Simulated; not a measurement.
**Energy, volume and coordination in Zn₃Se**

Theory: DFT PBE, scalar-relativistic, plane waves, PAW. Settings: cutoff 420 eV, Γ-centred meshes spaced at most about 0.3 Å⁻¹, and about 0.25 Å⁻¹ or finer for metals (2π included), Gaussian smearing. No spin polarisation.

All energies are static (0 K, no zero-point motion). Rows are sorted by volume; energies count from the lowest form computed. Coordination counts Zn atoms around Se (those within 1.25 times the shortest such distance or 1.15 times the sum of covalent radii; a plus sign parts nearer from farther groups; the shortest distance is added where it is long for a bond).

```tsv
row	form	source	atoms	coordination	V (Å³/atom)	gap on mesh (eV)	ΔE (meV/atom)
1	Pm-3m	invented	4	Se 12 from 2.9 Å	17.8	0	10
2	Pm-3n	invented	8	Se 12 from 3.0 Å	18.4	0	74
3	Im-3m	invented	4	Se 6	19.9	0	0
4	Na3As type, P6_3/mmc	invented	8	Se 2+3+6	20.4	0	?
5	anti-ReO3 type, Pm-3m	invented	4	Se 6	39.8	0	467
```

The cell of row 4:

```xyz
8
Lattice="4.9398 0.0000 0.0000 -2.4699 4.2780 0.0000 0.0000 0.0000 7.7083" Properties=species:S:1:pos:R:3 pbc="T T T"
Zn    0.0000    0.0000    1.9271
Zn    0.0000    0.0000    5.7812
Zn    0.0000    2.8520    4.5316
Zn    2.4699    1.4260    0.6774
Zn    0.0000    2.8520    7.0309
Zn    2.4699    1.4260    3.1767
Se    0.0000    2.8520    1.9271
Se    2.4699    1.4260    5.7812
```

Question: Estimate the missing energy, and say where the row ranks.

Answer: 153 meV/atom, which puts it above row 2 and below row 5. Counting Zn atoms around Se, row 4 has Se 2+3+6 and the lowest form (row 3) has Se 6.

An observed structure of this formula, if there is one, may be missing.

Cells relaxed within their symmetry can be saddle points. Some types were kept out of the candidates beforehand, so the set may lack a known form.
